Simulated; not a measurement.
Structures of Ba2Cu: which is lowest?

Plane-wave DFT with scalar-relativistic PAW potentials, cutoff 420 eV, Γ-centred meshes chosen by cell and gap, Gaussian smearing with energies taken to zero width. Every cell was relaxed (cell and atoms) in a run of its own, within the symmetry of its start. Functional: PBE.

Relaxed structures (starts from databases or built by putting these elements on another compound's sites):
A. P-3m1, 3 atoms in the computed cell, a = 4.695 Å, c = 7.604 Å; sites (symmetry × multiplicity) Ba 3m. × 2, Cu -3m. × 1; start: built
B. P6/mmm, 3 atoms in the computed cell, a = 5.757 Å, c = 3.608 Å; sites (symmetry × multiplicity) Ba -6m2 × 2, Cu 6/mmm × 1; start: built

Problem. Rank them by energy. Could pressure change the order?

Solution.
| structure | group | E − E(lowest) (meV/atom) | V (Å³/atom) | gap on mesh (eV) |
| --- | --- | --- | --- | --- |
| A | P-3m1 | 0.0 | 48.39 | 0.00 |
| B | P6/mmm | 466 | 34.52 | 0.00 |

A is lowest, 466 meV/atom under B. B is denser by 13.88 Å³/atom, so pressure favours it: ΔE/ΔV, with ΔE in eV and 1 eV/Å³ = 160.2 GPa, gives about 5 GPa for equal enthalpy if both cells were rigid, a rough figure since the two compress differently. Other structures may lie lower than all of these, and vibrations aren't counted.

Spin-orbit coupling is left out, which matters for the bands of heavy elements.

Time and hardware: two timed runs behind this (PBE cell relaxation; inputs of 3 atoms) took 2 min of wall time each, on one thread of Arm Neoverse V1. Launch command: `dft run input.yaml --threads 1 --pin off --max-ram 2560MiB --backend cpu --events-out ev --progress --plain --runs-dir out`. The hosts were shared with other jobs. The program was a development build.
